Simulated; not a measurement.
## Two states of SrFeO₂

```xyz
16
Lattice="3.9699 0.0000 0.0000 0.1257 3.5141 0.0000 0.0000 0.0000 30.6979" Properties=species:S:1:pos:R:3 pbc="T T T"
Sr    2.0021    1.7677    8.5350
Sr    2.2116    1.8187   12.2979
Sr    2.3699    2.1085   16.2710
Sr    2.4891    2.0340   20.1185
Fe    3.9515    0.0729   10.4534
Fe    0.1921    0.2833   14.2972
Fe    0.2933    0.2635   18.2349
Fe    0.3062    0.4116   22.0976
O     0.2699    3.4089    8.5000
O     0.0752    0.0876   12.4470
O     0.3041    0.1009   16.1305
O     0.2361    0.3213   20.1262
O     1.9711    0.1293   10.4176
O     2.1298    0.1654   14.3290
O     2.1357    0.1669   18.3885
O     2.3440    0.3746   22.1979
```

The numbers come from plane-wave PAW DFT: PBE, dipole correction along c with an applied field of -0.184 V/Å, 420 eV, 5×5×1 (shifted by 0.5, 0.5, 0 steps) k points, fermi-dirac occupations (width 0.1 eV). Nothing was relaxed.

State A: Fe5 up, Fe6 up, Fe7 up, Fe8 up (collinear spin). State B: Fe5 up, Fe6 down, Fe7 down, Fe8 up (collinear spin).

Problem. Compare the two self-consistent states.

Solution. State A is lower by 1.1 meV an atom at zero smearing. So small a gap isn't resolved on this mesh where a state is a metal.

```
state  free energy (meV/atom)  largest moment in a small sphere (μB)  net moment (μB/cell)  gap on mesh (eV)  pressure (GPa)  largest force (eV/Å)
    A                     0.0                                   3.06                 13.09             metal            -0.7                  2.21
    B                     1.4                                   3.10                  0.53             metal            -0.3                  2.29
```

Origin: a slab in vacuum, so it need not be a known compound. Caveats: the exchange-correlation potential is rough where the density is thin; semilocal functionals often miss the gap of such magnets; the k mesh is coarse if the cell is a metal; atoms or cell far from equilibrium; stress is the mean over slab and vacuum.

Cost: of two timed runs behind this (inputs of 16 atoms), the shorter took 6.3 min of wall time and the longer 7 min, on 2 threads (processor not recorded). The program was a development build.
